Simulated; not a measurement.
# NaF (001) on Nb(100): work function and capacitance, part 2 of 4

Aim: how a film of NaF (001) changes the work function of Nb(100), and how thick it looks to a field.

Plane-wave DFT, PBEsol, built-in PAW (set soft_1); PAW set soft_1 (the session's first sound run).

So far, work function, upper face (eV): step 2 (the bare metal) 3.69.

### 3. Film on the metal, relaxed, 7 atoms, units 1

System of this step: 1 unit of NaF (001) on Nb(100). The cell holds 7 atoms: 5 Nb, 1 Na and 1 F. Cell: a = 3.274 Å, b = 3.274 Å, c = 26.963 Å, α = 90.0°, β = 90.0°, γ = 90.0°. Regions: metal, 5 atoms (5 Nb); film, 2 atoms (1 Na and 1 F). Vacuum lies along c.

The structure is relaxed first, because levels and dipoles at a surface follow the positions of the outer atoms.

Input file input.yaml:

```yaml
crystal:
  lattice:
    - [3.2739044, 0.0, 0.0]
    - [0.0, 3.2739044, 0.0]
    - [0.0, 0.0, 26.9625523248]
  atoms:
    - { symbol: Nb, position: [0.0, 0.0, 0.3337962924] }
    - { symbol: Nb, position: [0.5, 0.5, 0.3953821935] }
    - { symbol: Nb, position: [0.0, 0.0, 0.4569680946] }
    - { symbol: Nb, position: [0.5, 0.5, 0.5185539957] }
    - { symbol: Nb, position: [0.0, 0.0, 0.5801398969] }
    - { symbol: Na, position: [0.5, 0.5, 0.6662037076] }
    - { symbol: F, position: [0.0, 0.0, 0.6662037076] }
kpoints:
  mp_grid: { grid: [10, 10, 1] }
hamiltonian:
  xc: pbesol
  pseudopotentials: { kind: paw, paw: { folder: soft_1 }, xc_functional: pbe }
scf:
  occupations: { method: fermi_dirac, width: 0.1 }
  convergence: { dr2_threshold: 1.0e-09 }
efield:
  axis: 3
  dipole_correction: true
  ramp_position: 0.97
  ramp_width: 0.06
relax:
  f_tol: 0.01
  max_steps: 90
  constraints: [{ sites: [0, 1] }]
output:
  write_potential: true
  write_density: true
  volumetric_format: npy
```

Run with:

```sh
$ dft run input.yaml --threads 4 --pin off --max-ram 8192MiB --backend cpu --events-out ev --progress --plain --runs-dir out
```

Numbers of over 12 decimals in the logs are rounded to 6 here.

Log:

```text
[...]
Crystal: 7 atoms, lattice volume = 288.997 Å³
Basis set: ecut = 420 eV, 5699 PW (Γ), exchange–correlation on 48×48×384 points (8 copies of the dense FFT grid, shifted against one another)
Bands: 49, of which v1, the nominal top of the filled ones, is band 41 counted from 1 (40 counted from 0)
Symmetry: 8 space group operations
[...]
k-points: 21 of 100
[...]
SCF iter   1: F=—  HF=-24759.935306 eV  |F-HF|=—  |Δ(HF+E_count)|=         —  Δρ=6.45e-2  dr2=6.85e1  ethr=3.10e-3  p=0.000 e·Å  D=3.27e-7 V/Å  ΔV_dip=-0.00 eV  dr2_dipole=1.10e0  V_vac-E_F(+/−)=6.71/6.71 eV  ⟨swp⟩=9.4  Hψ=4818  notcnv=0
[...]
SCF iter  18: F=-24752.724395 eV  HF=-24752.724395 eV  |F-HF|=6.91e-11  |Δ(HF+E_count)|=  4.00e-11  Δρ=1.06e-7  dr2=1.25e-10  ethr=1.23e-12  p=0.125 e·Å  D=7.82e-2 V/Å  ΔV_dip=-2.11 eV  dr2_dipole=9.21e-12  V_vac-E_F(+/−)=1.73/3.84 eV  ⟨swp⟩=10.1  Hψ=6664  notcnv=0
SCF 1 converged in 18 iterations: F = -24752.724395 eV  dr2 = 1.25e-10
[...]
relax step   1: F+E_penalty+E_count = -24752.72439516 eV  Δ(F+E_penalty+E_count) = +0.000e0 eV  max|allowed force component| = 1.361e0 eV/Å  Δτ_max = 0.0000 Å  (18 SCF iters, accepted)
[...]
SCF iter   1: F=—  HF=-24753.045191 eV  |F-HF|=—  |Δ(HF+E_count)|=         —  Δρ=1.59e-2  dr2=6.42e0  ethr=3.10e-3  p=0.125 e·Å  D=7.82e-2 V/Å  ΔV_dip=-2.11 eV  dr2_dipole=1.19e0  V_vac-E_F(+/−)=1.82/3.93 eV  ⟨swp⟩=8.1  Hψ=3259  notcnv=0
[...]
SCF iter  12: F=-24752.806264 eV  HF=-24752.806264 eV  |F-HF|=3.46e-10  |Δ(HF+E_count)|=   4.39e-9  Δρ=3.54e-7  dr2=8.31e-10  ethr=1.23e-12  p=0.125 e·Å  D=7.80e-2 V/Å  ΔV_dip=-2.10 eV  dr2_dipole=3.21e-11  V_vac-E_F(+/−)=1.75/3.86 eV  ⟨swp⟩=7.0  Hψ=6823  notcnv=0
SCF 2 converged in 12 iterations: F = -24752.806264 eV  dr2 = 8.31e-10
relax step   2: F+E_penalty+E_count = -24752.80626408 eV  Δ(F+E_penalty+E_count) = -8.187e-2 eV  max|allowed force component| = 1.285e0 eV/Å  Δτ_max = 0.1946 Å  (12 SCF iters, accepted)
SCF iter   1: F=—  HF=-24753.122748 eV  |F-HF|=—  |Δ(HF+E_count)|=         —  Δρ=1.44e-2  dr2=5.78e0  ethr=3.10e-3  p=0.125 e·Å  D=7.80e-2 V/Å  ΔV_dip=-2.10 eV  dr2_dipole=1.16e0  V_vac-E_F(+/−)=1.75/3.85 eV  ⟨swp⟩=6.2  Hψ=2632  notcnv=0
[...]
SCF iter  13: F=-24752.907869 eV  HF=-24752.907869 eV  |F-HF|=5.09e-11  |Δ(HF+E_count)|=   2.60e-9  Δρ=1.49e-7  dr2=6.98e-10  ethr=1.23e-12  p=0.122 e·Å  D=7.62e-2 V/Å  ΔV_dip=-2.05 eV  dr2_dipole=3.66e-10  V_vac-E_F(+/−)=1.78/3.83 eV  ⟨swp⟩=9.1  Hψ=6299  notcnv=0
SCF 3 converged in 13 iterations: F = -24752.907869 eV  dr2 = 6.98e-10
relax step   3: F+E_penalty+E_count = -24752.90786891 eV  Δ(F+E_penalty+E_count) = -1.016e-1 eV  max|allowed force component| = 1.544e-1 eV/Å  Δτ_max = 0.1904 Å  (13 SCF iters, accepted)
[...]
relax step   4: F+E_penalty+E_count = -24752.91113628 eV  Δ(F+E_penalty+E_count) = -3.267e-3 eV  max|allowed force component| = 5.308e-2 eV/Å  Δτ_max = 0.0385 Å  (11 SCF iters, accepted)
[...]
relax step   5: F+E_penalty+E_count = -24752.91162257 eV  Δ(F+E_penalty+E_count) = -4.863e-4 eV  max|allowed force component| = 2.389e-2 eV/Å  Δτ_max = 0.0141 Å  (10 SCF iters, accepted)
[...]
relax step   6: F+E_penalty+E_count = -24752.91179062 eV  Δ(F+E_penalty+E_count) = -1.680e-4 eV  max|allowed force component| = 1.467e-2 eV/Å  Δτ_max = 0.0065 Å  (9 SCF iters, accepted)
SCF iter   1: F=—  HF=-24752.911746 eV  |F-HF|=—  |Δ(HF+E_count)|=         —  Δρ=2.36e-4  dr2=1.67e-3  ethr=1.78e-5  p=0.117 e·Å  D=7.34e-2 V/Å  ΔV_dip=-1.98 eV  dr2_dipole=4.03e-4  V_vac-E_F(+/−)=1.85/3.83 eV  ⟨swp⟩=2.0  Hψ=1664  notcnv=0
[...]
SCF iter   9: F=-24752.911873 eV  HF=-24752.911873 eV  |F-HF|=2.44e-10  |Δ(HF+E_count)|=  4.26e-10  Δρ=1.46e-7  dr2=2.14e-10  ethr=1.23e-12  p=0.114 e·Å  D=7.16e-2 V/Å  ΔV_dip=-1.93 eV  dr2_dipole=4.33e-11  V_vac-E_F(+/−)=1.90/3.83 eV  ⟨swp⟩=9.2  Hψ=6426  notcnv=0
SCF 7 converged in 9 iterations: F = -24752.911873 eV  dr2 = 2.14e-10
relax step   7: F+E_penalty+E_count = -24752.91187291 eV  Δ(F+E_penalty+E_count) = -8.230e-5 eV  max|allowed force component| = 1.187e-3 eV/Å  Δτ_max = 0.0069 Å  (9 SCF iters, accepted)
NSCF: frozen V_eff on 21 k-points
[...]
SCF converged after 9 iterations
Free energy (F): -24752.911873 eV
[...]
Internal energy: -24752.689772 eV  (E = F + TS)
E sigma→0 (E₀):  -24752.800823 eV
Entropy (-TS):   -0.222101 eV (-31.729 meV/atom)
Fermi energy:    4.541777 eV
Dipole field:    D = 0.071592 V/Å  (p = 0.114340 e·Å, saw-weighted, corrected)
Work function:   Φ+ = 1.9045 eV   Φ− = 3.8350 eV
[...]
--- Forces (eV/Å), atoms counted from 1 ---
  atom   1  Nb     0.00000000     0.00000000     1.49227888
  atom   2  Nb     0.00000000     0.00000000    -1.49149820
  atom   3  Nb     0.00000000     0.00000000    -0.00118702
  atom   4  Nb    -0.00000000     0.00000000     0.00022781
  atom   5  Nb    -0.00000000     0.00000000    -0.00045717
  atom   6  Na     0.00000000     0.00000000     0.00089335
  atom   7  F      0.00000000     0.00000000    -0.00027287
  max |Σ_I F_I| component: 1.52e-5 eV/Å
--- Band table (eV; the first three rows and the last of 21) ---
  k-point 0: bands = [... 37 lower, 4.6497, 4.7373, 4.7373, 4.7816, 4.9455, 4.9455, 5.3100, 5.4395, ... 4 higher]
  k-point 1: bands = [... 37 lower, 4.3814, 4.5133, 4.5734, 4.6429, 4.9238, 5.0556, 5.1269, 5.1946, ... 4 higher]
  k-point 2: bands = [... 37 lower, 3.9667, 4.0867, 4.4550, 4.6074, 4.8579, 4.9188, 5.1558, 5.5361, ... 4 higher]
  k-point 20: bands = [... 37 lower, 3.5453, 3.5453, 4.7316, 4.7316, 6.7152, 6.7152, 6.8479, 7.5200, ... 4 higher]
--- Relaxed structure (7 steps of the walk, 7 accepted, 0 SCFs on fresh bases) ---
  F+E_penalty+E_count = -24752.91187291 eV   max|allowed force component| = 1.187e-3 eV/Å
  atoms:
    - { symbol: Nb, position: [0.0, 0.0, 0.3337962924] }
    - { symbol: Nb, position: [0.5, 0.5, 0.3953821935] }
    - { symbol: Nb, position: [0, 0.0, 0.455213] }
    - { symbol: Nb, position: [0.5, 0.5, 0.518421] }
    - { symbol: Nb, position: [0, 0.0, 0.571077] }
    - { symbol: Na, position: [0.5, 0.5, 0.659644] }
    - { symbol: F, position: [0, 0.0, 0.656693] }
```

Wall time 65 s (4 threads of Arm Neoverse V1, shared host); peak memory 0.77 GiB; 4.2 min of CPU time.

This run has no spin polarisation although its electron count is odd.

The steps of the relaxation:

| step | energy less that of the first step (eV) | largest force component (eV/Å) |
| --- | --- | --- |
| 1 | 0.0000 | 1.3610 |
| 2 | -0.0819 | 1.2854 |
| 3 | -0.1835 | 0.1544 |
| 4 | -0.1867 | 0.0531 |
| 5 | -0.1872 | 0.0239 |
| 6 | -0.1874 | 0.0147 |
| 7 | -0.1875 | 0.0012 |

The run keeps the 8 symmetry operations that it works with, so distortions that break them were not tested.

The atoms that moved most (Å):

| atom | dx | dy | dz | length |
| --- | --- | --- | --- | --- |
| F7 | 0.000 | 0.000 | -0.256 | 0.256 |
| Nb5 | 0.000 | 0.000 | -0.244 | 0.244 |
| Na6 | 0.000 | 0.000 | -0.177 | 0.177 |
| Nb3 | 0.000 | 0.000 | -0.047 | 0.047 |

This step gave:

- energy at zero smearing: -24752.8008 eV
- work function, upper face: 1.905 eV
- dipole along the normal: 0.1143 e·Å
- step between the vacuum levels: -1.931 eV

Running mean over 1.661 and then 2.315 Å of the planar mean; the ramp of the sawtooth is left out. Table of electron's electrostatic potential energy less the Fermi level by z:

z (Å), electron's electrostatic potential energy less the Fermi level (eV) and a bar from the least value:
```
        4        3.8 ##############################
        5        3.8 ##############################
        6        3.6 ##############################
        7        1.9 ##########################
        8       -3.2 ################
        9       -8.5 ######
       10      -10.5 ##
       11      -10.8 #
       12      -10.7 #
       13      -10.6 ##
       14      -11.4 
       15      -11.0 #
       16       -7.6 #######
       17       -5.9 ###########
       18       -4.9 #############
       19       -1.7 ###################
       20        1.2 #########################
       21        1.7 ##########################
       22        1.8 ##########################
       23        1.9 ##########################
```

The relaxation took 7 steps and lowered the energy by 0.19 eV; the largest force on the free atoms ends at 0.0012 eV/Å.

The work function is now 1.90 eV, -1.79 eV from the bare metal.

### 4. Atoms held, 7 atoms, units 1, field 0.1 V/Å

A sawtooth potential applies the field, turning back in the middle of the vacuum. With the dipole correction the typed value is the field outside the slab. The induced dipole is small, so the SCF threshold is tight.

input.yaml, the sections that differ from step 3:

```yaml
crystal:
  lattice:
    - [3.2739044, 0.0, 0.0]
    - [0.0, 3.2739044, 0.0]
    - [0.0, 0.0, 26.9625523248]
  atoms:
    - { symbol: Nb, position: [0.0, 0.0, 0.3337962924] }
    - { symbol: Nb, position: [0.5, 0.5, 0.3953821935] }
    - { symbol: Nb, position: [0.0, 0.0, 0.4552134174] }
    - { symbol: Nb, position: [0.5, 0.5, 0.5184207387] }
    - { symbol: Nb, position: [0.0, 0.0, 0.5710769666] }
    - { symbol: Na, position: [0.5, 0.5, 0.6596436154] }
    - { symbol: F, position: [0.0, 0.0, 0.656693036] }
scf:
  occupations: { method: fermi_dirac, width: 0.1 }
  convergence: { dr2_threshold: 1.0e-10 }
efield:
  axis: 3
  dipole_correction: true
  ramp_position: 0.97
  ramp_width: 0.06
  amplitude: 0.1
# kpoints, hamiltonian, output: as in step 3
# relax: removed
```

Log:

```text
[...]
Crystal: 7 atoms, lattice volume = 288.997 Å³
Basis set: ecut = 420 eV, 5699 PW (Γ)
Bands: 49, of which v1, the nominal top of the filled ones, is band 41 counted from 1 (40 counted from 0)
Symmetry: 8 space group operations
[...]
k-points: 21 of 100
[...]
SCF iter   1: F=—  HF=-24760.039291 eV  |F-HF|=—  |Δ(HF+E_count)|=         —  Δρ=6.32e-2  dr2=6.95e1  ethr=3.10e-3  p=0.071 e·Å  D=4.44e-2 V/Å  ΔV_dip=-1.20 eV  dr2_dipole=4.73e0  V_vac-E_F(+/−)=7.55/6.28 eV  ⟨swp⟩=9.5  Hψ=4882  notcnv=0
[...]
SCF iter  19: F=-24752.928011 eV  HF=-24752.928011 eV  |F-HF|=1.82e-10  |Δ(HF+E_count)|=  7.06e-10  Δρ=9.44e-8  dr2=8.71e-11  ethr=1.00e-12  p=0.204 e·Å  D=1.28e-1 V/Å  ΔV_dip=-3.45 eV  dr2_dipole=3.43e-11  V_vac-E_F(+/−)=2.27/3.25 eV  ⟨swp⟩=11.9  Hψ=4759  notcnv=0
SCF 1 converged in 19 iterations: F = -24752.928011 eV  dr2 = 8.71e-11
[...]
SCF converged after 19 iterations
Free energy (F): -24752.928011 eV
[...]
Internal energy: -24752.706497 eV  (E = F + TS)
E sigma→0 (E₀):  -24752.817254 eV
Entropy (-TS):   -0.221514 eV (-31.645 meV/atom)
Fermi energy:    4.582101 eV
Dipole field:    D = 0.127952 V/Å  (p = 0.204352 e·Å, saw-weighted, corrected)
Work function:   not extracted (applied field tilts the vacuum); planar V_es + V_field profile in the machine report
[...]
--- Band table (eV; the first three rows and the last of 21) ---
  k-point 0: bands = [... 37 lower, 4.6654, 4.7777, 4.7777, 4.8218, 4.9857, 4.9857, 5.3503, 5.4799, ... 4 higher]
  k-point 1: bands = [... 37 lower, 4.4182, 4.5535, 4.6203, 4.6942, 4.9642, 5.0924, 5.1671, 5.2339, ... 4 higher]
  k-point 2: bands = [... 37 lower, 4.0069, 4.1227, 4.4921, 4.6478, 4.8983, 4.9657, 5.2263, 5.5655, ... 4 higher]
  k-point 20: bands = [... 37 lower, 3.5850, 3.5850, 4.7714, 4.7714, 6.7534, 6.7534, 6.8869, 7.5594, ... 4 higher]
```

Wall time 21 s (4 threads); peak memory 0.77 GiB.

Numbers from this step:

```yaml
energy_at_zero_smearing: -24752.8173 eV
dipole_along_the_normal: 0.2044 e·Å
```

The dipole is 0.204 e·Å.

### 5. Single point, 7 atoms, units 1, field -0.1 V/Å

input.yaml, as its differences from that of step 4:

```diff
@@ -26,3 +26,3 @@
   ramp_width: 0.06
-  amplitude: 0.1
+  amplitude: -0.1
 output:
```

Log:

```text
[...]
Crystal: 7 atoms, lattice volume = 288.997 Å³
Basis set: ecut = 420 eV, 5699 PW (Γ)
Bands: 49, of which v1, the nominal top of the filled ones, is band 41 counted from 1 (40 counted from 0)
Symmetry: 8 space group operations
[...]
k-points: 21 of 100
[...]
SCF iter   1: F=—  HF=-24760.058055 eV  |F-HF|=—  |Δ(HF+E_count)|=         —  Δρ=6.31e-2  dr2=6.95e1  ethr=3.10e-3  p=-0.071 e·Å  D=-4.45e-2 V/Å  ΔV_dip=1.20 eV  dr2_dipole=4.50e0  V_vac-E_F(+/−)=6.26/7.54 eV  ⟨swp⟩=9.3  Hψ=4904  notcnv=0
[...]
SCF iter  23: F=-24752.905185 eV  HF=-24752.905185 eV  |F-HF|=7.28e-12  |Δ(HF+E_count)|=  3.35e-10  Δρ=5.20e-8  dr2=2.18e-11  ethr=1.00e-12  p=0.023 e·Å  D=1.45e-2 V/Å  ΔV_dip=-0.39 eV  dr2_dipole=1.91e-12  V_vac-E_F(+/−)=1.50/4.37 eV  ⟨swp⟩=11.2  Hψ=3859  notcnv=0
WARN: efield: at this solve's end the planar-averaged density reaches 1.19e-5 e/Å³ inside the ramp window [0.9329, 0.0671] (bound 1e-5 e/Å³); the window's nearer edge stands 7.19 Å from this solve's nearest atom along the axis. Its free energy, forces, stress, dipole, levels and responses can be off, and this figure does not tell by how much. A short vacuum, a low `basis.ecutwfc` or `basis.ecutrho_ratio` and negative occupations (`scf.occupations.method`) can put density there. See the manual's quickstart, § The vacuum guard
SCF 1 converged in 23 iterations: F = -24752.905185 eV  dr2 = 2.18e-11
[...]
SCF converged after 23 iterations
Free energy (F): -24752.905185 eV
[...]
Internal energy: -24752.682660 eV  (E = F + TS)
E sigma→0 (E₀):  -24752.793922 eV
Entropy (-TS):   -0.222524 eV (-31.789 meV/atom)
Fermi energy:    4.496176 eV
Dipole field:    D = 0.014472 V/Å  (p = 0.023113 e·Å, saw-weighted, corrected)
Work function:   not extracted (applied field tilts the vacuum); planar V_es + V_field profile in the machine report
[...]
Vacuum region:   at the solve's end the planar-averaged density reaches 1.19e-5 e/Å³ inside the ramp window [0.9329, 0.0671] (bound 1e-5 e/Å³)
[...]
--- Band table (eV; the first three rows and the last of 21) ---
  k-point 0: bands = [... 37 lower, 4.6295, 4.6916, 4.6916, 4.7361, 4.9000, 4.9000, 5.2645, 5.3938, ... 4 higher]
  k-point 1: bands = [... 37 lower, 4.3379, 4.4677, 4.5184, 4.5941, 4.8781, 5.0134, 5.0814, 5.1505, ... 4 higher]
  k-point 2: bands = [... 37 lower, 3.9212, 4.0455, 4.4128, 4.5618, 4.8122, 4.8658, 5.0848, 5.5018, ... 4 higher]
  k-point 20: bands = [... 37 lower, 3.5001, 3.5001, 4.6865, 4.6865, 6.6714, 6.6714, 6.8039, 7.4754, ... 4 higher]
```

Run time: 23 s. Hardware: 4 threads; peak memory 0.77 GiB; 88 s of CPU time.

Numbers from this step:

```yaml
energy_at_zero_smearing: -24752.7939 eV
dipole_along_the_normal: 0.02311 e·Å
```

The dipole is 0.0231 e·Å.

[end of part 2 of 4]

[Logs are printed without paths, hosts, clocks, repeated set-up lines and the standing remarks that a program may print on its own settings, such as how far it seeks lower states.]

[Hosts, paths, dates, database ids (printed as entryN), source tags and the programs' standing remarks are cut or masked in the printed files.]

[Maps of the electrostatic potential energy from the program leave out the sawtooth potential of an applied field or a dipole correction, so their vacuum need not be flat; planar profiles and work functions include it.]
